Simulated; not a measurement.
## Formation energy of CaC2-type LaC2

Level of theory: DFT, PBE, scalar-relativistic, no spin polarisation; plane waves to 420 eV with PAW datasets, 12×12×12 k-mesh, Gaussian smearing of 0.05 eV. The datasets are the program's generated set soft_2.

The start was a prototype's sites filled with these elements; the Crystallography Open Database holds the compound in this structure.

The structure is tetragonal, space group I4/mmm (No. 139). The conventional cell has a = 3.953 Å, b = 3.953 Å, c = 6.571 Å, α = 90.00°, β = 90.00°, γ = 90.00°. La (site symmetry 4/mmm) has 10 C at 2.64 to 2.87 Å as nearest neighbours. C (site symmetry 4mm) is surrounded by 1 C at 1.30 Å. (Neighbours are counted to 15 % beyond the shortest distance.)

The elements were computed in their standard states with the same datasets, cutoff and functional. Total energies depend on the potentials used, so only differences within one code and one set of settings carry meaning.

Energy of the relaxed cell (3 atoms, smearing extrapolated to zero): -6752.464 eV. Elements, in eV/atom: La -6250.096, C -250.944.

Q: What is the formation energy?

A: [-6752.464 − (1 × -6250.096 + 2 × -250.944)] / 3 = -0.16 eV/atom, or -15 kJ per mole of atoms.

The value is for 0 K, without zero-point energy. A negative value shows stability against the elements alone, not against other compounds or structures.

With 19 valence electrons in the calculation's cell and no magnetic order, the bands, two electrons each, can't all be full or empty: band theory demands a metal. (Only strong correlation, outside this picture, could make a Mott insulator of it.)

No spin–orbit coupling, a notable omission for heavy elements. Spin polarisation wasn't tried.

Cost: a run of the PBE single point behind this (3 atoms in its input) needed 33 s (wall time) on 2 threads of Intel Xeon Platinum 8175M (Skylake/Cascade Lake), with a peak memory of 0.62 GiB. Launch command: `dft run input.yaml --threads 2 --pin off --max-ram 3072MiB --backend cpu --events-out ev --progress --plain --runs-dir out`. The host was shared with other jobs. The program was a development build.
